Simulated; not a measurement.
Put SiGe5 in Imm2 (No. 44): Si on 2a; Ge on 4d, 4d and 2b. The guess for SiGe5 was proposed by analogy with related compounds.

Computed with DFT PBE, scalar-relativistic, plane waves, PAW. Cutoff 420 eV, Γ-centred mesh, Gaussian smearing, no spin polarisation.

Energies over the elements count from the elements' standard structures at the same level, with no fitted energy shifts.

Task: Which cell and coordinates does it relax to?

Result:

Space group Imm2 (No. 44). a = 4.033 Å, b = 12.097 Å, c = 5.705 Å, α = 90.00°, β = 90.00°, γ = 90.00°
```csv
atom,site,symmetry,x,y,z
Si,2a,mm2,0.0000,0.0000,0.0000
Ge,4d,m..,0.5000,0.1661,0.5000
Ge,4d,m..,0.5000,0.3362,0.7458
Ge,2b,mm2,0.5000,0.0000,0.7585
```

Around Si lie 4 Ge at 2.43–2.44 Å; Ge on a site of symmetry m is surrounded by 4 Ge at 2.48–2.49 Å; Ge on a second site of symmetry m has 1 Si at 2.43 Å and 3 Ge at 2.48–2.49 Å; Ge on a site of symmetry mm2 has 2 Si at 2.44 Å and 2 Ge at 2.49 Å. Another local minimum with the same sites may exist.

Task: Where does its energy lie, and is it a metal?

Result: The energy over the elements is +0.008 eV/atom. The gap on the 12×12×12 mesh of the 6-atom cell is 0.13 eV. The formation energy is too near zero to say whether this cell lies below the elements.

The last run used Gaussian smearing of 0.01 eV. Kohn–Sham gaps at this level usually fall short of measured ones. Small gaps are read on the mesh alone, and bands can cross between its points. A later test with randomly moved atoms came back to the same energy, though modes that don't fit the test's cell weren't probed.

Of two of the runs behind this (PBE cell relaxation; inputs of 6 atoms), the shorter took 61 s of wall time and the longer 18 min, on one thread of Arm Neoverse V2. Launch command: `dft run input.yaml --threads 1 --pin off --max-ram 2560MiB --backend cpu --events-out ev --progress --plain --runs-dir out`. The hosts were shared, and the program was a development build.
